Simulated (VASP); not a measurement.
A run of VASP 6.6.1 is set up as follows.

POSCAR

```
KI
1.0
    0.0000000000      3.5911013684      3.5911013684
    3.5911013684      0.0000000000      3.5911013684
    3.5911013684      3.5911013684      0.0000000000
K I
1 1
Direct
    0.0000000000      0.0000000000      0.0000000000
    0.5000000000      0.5000000000      0.5000000000
```

The input INCAR.step1:

```
SYSTEM = KI
PREC = Accurate
ENCUT = 400
EDIFF = 1E-5
ISMEAR = 0
SIGMA = 0.01
LREAL = .FALSE.
LASPH = .TRUE.
NELM = 120
ALGO = Normal
ISIF = 2
LWAVE = .TRUE.
LCHARG = .FALSE.
GGA = PE
NBANDS = 15
GGA_COMPAT = .FALSE.
```

File INCAR.step2:

```
SYSTEM = KI
PREC = Accurate
ENCUT = 400
EDIFF = 1E-6
ISMEAR = 0
SIGMA = 0.01
LREAL = .FALSE.
LASPH = .TRUE.
NELM = 120
ALGO = Normal
ISIF = 2
LWAVE = .FALSE.
LCHARG = .FALSE.
GGA = PE
LHFCALC = .TRUE.
HFSCREEN = 0.2079
PRECFOCK = Normal
ISTART = 1
NBANDS = 15
GGA_COMPAT = .FALSE.
```

File KPOINTS:

```
regular mesh
0
G
  4 4 4
  0 0 0
```

Potentials or basis: VASP PAW PBE potentials, release 64 (K_sv, I).

Launch:

```bash
$ cat potpaw_PBE.64/K_sv/POTCAR potpaw_PBE.64/I/POTCAR > POTCAR
$ cp INCAR.step1 INCAR
$ mpirun -np 1 vasp_std > vasp.out
$ cp INCAR.step2 INCAR
$ mpirun -np 1 vasp_std > vasp.out
```

(1) Predict the band gap on the k mesh.

(2) Predict the pressure.

Answers

(1) 4.83 eV.

(2) -0.2 GPa.

Caveat: the PAW data sets were made with another functional, which shifts forces and pressure a little; spin-orbit coupling is left out, which moves the levels of the heavy elements.

**What was measured.**

A printed reference work, monograph reports, for a bulk crystal of KI: band gap 6.32 eV.

Against the measured gap of KI, 6.32 eV (a printed reference work, monograph), the calculated 4.83 eV is off by -1.49 eV. Spin-orbit coupling on I is left out. The value is that of HSE06, without temperature or zero-point motion.

The HSE06 single point behind this (2 atoms in its input) took 7.5 min (wall time) on one MPI rank of Intel Xeon 8481C. The host was shared with other jobs, which can slow a run.
